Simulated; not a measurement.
## ZnCl₂: settings compared

Launch command:

```bash
dft run input.yaml --threads 1 --pin off --max-ram 2560MiB --backend cpu --events-out ev --progress --plain --runs-dir out
```

input.yaml:

```yaml
crystal:
  lattice:
    - [3.766368, 0.0, 0.0]
    - [-1.883184, 3.26177, 0.0]
    - [0.0, -2.17451, 5.998642]
  atoms:
    - { symbol: Zn, position: [0.0, 0.0, 0.0] }
    - { symbol: Cl, position: [0.25, 0.5, 0.75] }
    - { symbol: Cl, position: [0.75, 0.5, 0.25] }
  symmetry: { tolerance: 0.0003 }
kpoints:
  mp_grid: { grid: [6, 6, 6], shift: [0, 0, 0] }
magnetization:
  spin_polarized: false
scf:
  occupations: { method: cold, width: 0.0216 }
hamiltonian:
  pseudopotentials: { kind: paw }
  xc: pbe
basis:
  ecutwfc: 420
output:
  forces: true
  stress: true
  eigenvalues: true
```

Origin of the cell: a known structure type with other elements, at an estimated volume, so it need not be a known compound.

Output of this run (shortened):

```
SCF iter   1: F=—  HF=-5480.965069 eV  Δρ=6.04e-4  dr2=2.69e-4
SCF iter   2: F=—  HF=-5480.964560 eV  S|Δr|=    0.00e0  Δρ=5.57e-4  dr2=4.21e-4
SCF iter   3: F=—  HF=-5480.964481 eV  S|Δr|=    0.00e0  Δρ=2.59e-4  dr2=3.44e-5
SCF iter   4: F=—  HF=-5480.964519 eV  S|Δr|=    0.00e0  Δρ=1.48e-4  dr2=1.08e-5
SCF iter   5: F=—  HF=-5480.964514 eV  S|Δr|=    0.00e0  Δρ=4.30e-5  dr2=1.39e-6
SCF iter   6: F=—  HF=-5480.964514 eV  S|Δr|=    0.00e0  Δρ=1.73e-5  dr2=2.72e-7
SCF iter   7: F=-5480.964514 eV  HF=-5480.964514 eV  S|Δr|=    0.00e0  Δρ=4.96e-6  dr2=2.14e-8
SCF 1 converged in 7 iterations: F = -5480.964514 eV  dr2 = 2.14e-8
SCF converged after 7 iterations
Stability not checked: this state was not tested for a lower state beside it, because cold or Methfessel-Paxton smearing, or corrected tetrahedra, fill the levels in a way that the test cannot read (fill_not_monotonic; […]
Free energy (F): -5480.964514 eV
Harris-Foulkes:  -5480.964514 eV  (|F-HF|=1.12e-8)
Internal energy: -5480.964514 eV  (E = F + TS)
E sigma→0 (E₀):  -5480.964514 eV
Fermi energy:    3.221008 eV
--- Per-component energies (eV) ---
  E_band       = -73.373467
  E_kinetic    = 447.603269
  E_local      = -2721.827488  (includes V_loc(G=0)·N_el)
  E_nonlocal   = 676.840712
  E_hartree    = 1107.960263
  E_xc         = -347.244086
  E_vxc        = -290.513700  (∫ρ·V_xc dr)
  E_paw        = -3152.522615  (= ΣΔE_a)
  E_vpaw       = -401.395494  (= ΣTr[D̂ρ^β])
  E_aug_tail   = -0.000185  (compensation charges beyond the density's cutoff)
  E_ewald      = -1491.774383
  E_smearing   = -0.000000  (= −TS)
  Σ components = -5480.964514   (vs F -5480.964514, Δ=0.00e0)
--- Forces (eV/Å), atoms counted from 1 ---
  atom   1  Zn     0.000000     0.000000     0.000000
  atom   2  Cl     0.000000     0.000000     1.172404
  atom   3  Cl     0.000000    -0.000000    -1.172404
  max |Σ_I F_I| component: 1.85e-17 eV/Å
--- Stress (GPa, compression-positive) ---
       -5.929756       0.000000       0.000000
       -0.000000      -5.929756      -0.000000
        0.000000      -0.000000      -6.045911
  P = ⅓ Tr σ = -5.9685 GPa (-59.685 kbar)
```

The same input was run again with these changes:

1. `scf.occupations.method` cold → fermi_dirac; `scf.occupations.width` 0.0216 → 0.05; `scf.initial_density.chi_scale` default → 0.0
2. `basis.ecutrho_ratio` default → 4; `scf.occupations.method` cold → methfessel_paxton; `scf.occupations.width` 0.0216 → 0.2
3. `scf.mixing.algorithm` default → broyden; `scf.mixing.beta` default → 0.1; `scf.algorithm` default → density_mixing; `scf.n_extra_bands` default → 4
4. `crystal.symmetry` { tolerance: 0.0003 } → { detect: false }

| run | end | SCF iterations | P (GPa) | max force component (eV/Å) | gap on mesh (eV) | moment (μB) | ΔE(σ→0) (meV/atom) |
| --- | --- | --- | --- | --- | --- | --- | --- |
| base | converged | 7 | -5.97 | 1.172 | 3.14 | – | 0 |
| 1 | converged | 8 | -5.97 | 1.172 | 3.14 | – | 0.00 |
| 2 | converged | 7 | -5.97 | 1.172 | 3.14 | – | 0.00 |
| 3 | converged | 8 | -5.97 | 1.172 | 3.14 | – | 0.00 |
| 4 | converged | 6 | -5.97 | 1.172 | 3.14 | – | 0.00 |

Energies are compared only where functional, datasets, charge and starting cell are the same.

Run 2: wide smearing.

The base run took 1.3 s on 1 thread of Intel(R) Xeon(R) Gold 6455B (Sapphire Rapids), with other jobs on the host, peak memory 0.37 GiB, from the program's own first density.
